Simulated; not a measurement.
Input

```yaml
crystal:
  lattice:
    - [4.4648421694, 0.0, 0.0]
    - [-2.2324210847, 3.8666667426, 0.0]
    - [0.0, 0.0, 2.7232386816]
  atoms:
    - { symbol: Zn, position: [1.0, 0.0, 1.0] }
    - { symbol: Zn, position: [0.3333333333, 0.6666666667, 0.5] }
    - { symbol: Zn, position: [0.6666666667, 0.3333333333, 0.5] }
hamiltonian:
  xc: pbesol
  pseudopotentials:
    kind: paw
    paw:
      Zn: "pseudopotentials/Zn.paw"
basis:
  ecutwfc: 420
  fft_grid_basis: typed
kpoints:
  mp_grid: { grid: [10, 10, 13], shift: [0, 0, 0] }
magnetization:
  spin_polarized: false
scf:
  occupations: { method: fermi_dirac, width: 0.1 }
  lower_state_search: "off"
output:
  stress: true
```

and its output:

```
Warning: the record states the generating functional pbe (its physics header spells it `PBE`), which answers neither for hamiltonian.xc's functional nor for the pbesol family's — results may be inconsistent (PPs are generated against a specific XC)
Engine: dft, x86_64-unknown-linux-gnu
Pseudopotentials: kind: paw
Pseudopotential: Zn, paw, valence charge 12, recommended cutoff 420 eV (normal) 
Functional definition: PBEsol
  exchange = pbesol_x
  correlation = pbesol_c
Crystal: 3 atoms, lattice volume = 47.014 Å³
Basis set: ecut = 420 eV, 939 PW (Γ)
Bands: 22, of which v1, the nominal top of the filled ones, is band 18 counted from 1 (17 counted from 0)
Symmetry: 24 space group operations
Space group: P6/mmm (ITA 191), of the structure as read, at distance tolerance 3.6e-5 Å
k-points: 98 of 1300
Non-local potential: Zn, projectors of the file, l = 0: 2, l = 1: 2, l = 2: 3, l = 3: 1
PAW form: soft (Blöchl's): semilocal exchange-correlation on the pseudo side does not see the compensation charge
PAW frozen core: Zn, regenerated for the run's functional, and the local potential with it (the file was generated under x = pbe(κ = 0.804, μ = 0.2195149727645171), c = pbe(β = 0.06672455060314922))
PAW one-centre angular grid: Zn, 590 points (default); XC on 64 Gauss nodes
Initial density: superposition of atomic densities (neutral atoms: chi_scale 0, normalization atom), corrected by the library's trained network
Initial wavefunctions: pseudopotential atomic-orbital guess
Functional: x = pbesol(κ = 0.804, μ = 0.12345679012345678), c = pbesol(β = 0.046)
SCF iter   1: F=—  HF=-9842.345933 eV  |F-HF|=—  |Δ(HF+E_count)|=         —  Δρ=3.36e-3  dr2=2.65e-3  ethr=1.77e-3  ⟨swp⟩=5.7  Hψ=9502  notcnv=0
SCF iter   2: F=—  HF=-9842.345788 eV  |F-HF|=—  |Δ(HF+E_count)|=   1.45e-4  Δρ=6.07e-4  dr2=7.99e-5  ethr=7.37e-6  ⟨swp⟩=2.0  Hψ=4692  notcnv=0
SCF iter   3: F=—  HF=-9842.345645 eV  |F-HF|=—  |Δ(HF+E_count)|=   1.43e-4  Δρ=4.49e-4  dr2=4.21e-5  ethr=2.22e-7  ⟨swp⟩=2.0  Hψ=3924  notcnv=0
SCF iter   4: F=—  HF=-9842.345656 eV  |F-HF|=—  |Δ(HF+E_count)|=   1.07e-5  Δρ=1.29e-4  dr2=8.75e-6  ethr=1.17e-7  ⟨swp⟩=2.0  Hψ=3826  notcnv=0
SCF iter   5: F=—  HF=-9842.345653 eV  |F-HF|=—  |Δ(HF+E_count)|=   2.94e-6  Δρ=5.60e-5  dr2=7.11e-7  ethr=2.43e-8  ⟨swp⟩=2.0  Hψ=3856  notcnv=0
SCF iter   6: F=-9842.345653 eV  HF=-9842.345653 eV  |F-HF|=5.73e-8  |Δ(HF+E_count)|=   1.32e-7  Δρ=1.88e-5  dr2=6.78e-8  ethr=2.78e-10  ⟨swp⟩=4.9  Hψ=8807  notcnv=0
SCF 1 converged in 6 iterations: F = -9842.345653 eV  dr2 = 6.78e-8
SCF converged after 6 iterations
Free energy (F): -9842.345653 eV
Harris-Foulkes:  -9842.345653 eV  (|F-HF|=5.73e-8)
Internal energy: -9842.311774 eV  (E = F + TS)
E sigma→0 (E₀):  -9842.328714 eV
Entropy (-TS):   -0.033880 eV (-11.293 meV/atom)
Fermi energy:    10.505860 eV
--- Per-component energies (eV) ---
  E_band       = 128.609838
  E_kinetic    = 392.578658
  E_local      = -4667.990399  (includes V_loc(G=0)·N_el)
  E_nonlocal   = 1836.871513
  E_hartree    = 1950.334634
  E_xc         = -407.855174
  E_vxc        = -158.399825  (∫ρ·V_xc dr)
  E_paw        = -5364.705763  (= ΣΔE_a)
  E_vpaw       = -1175.110364  (= ΣTr[D̂ρ^β])
  E_aug_tail   = -0.001132  (compensation charges beyond the density's cutoff)
  E_ewald      = -3583.936174
  E_core_change = 2.392065  (= ΣΔE_core)
  E_smearing   = -0.033880  (= −TS)
  E_closure    = -0.000000  (closes the sum)
  Σ components = -9842.345653   (vs F -9842.345653, Δ=0.00e0)
--- Stress (GPa, compression-positive) ---
       -5.386186      -0.000000       0.000000
       -0.000000      -5.386186       0.000000
        0.000000       0.000000      -4.550512
  P = ⅓ Tr σ = -5.1076 GPa (-51.076 kbar)
```

Run time: the PBEsol equation of state behind this (3 atoms in its input) took 3.5 s of wall time on 2 threads of Intel Xeon Platinum 8259CL (Skylake/Cascade Lake). The host was shared, and the program was a development build.
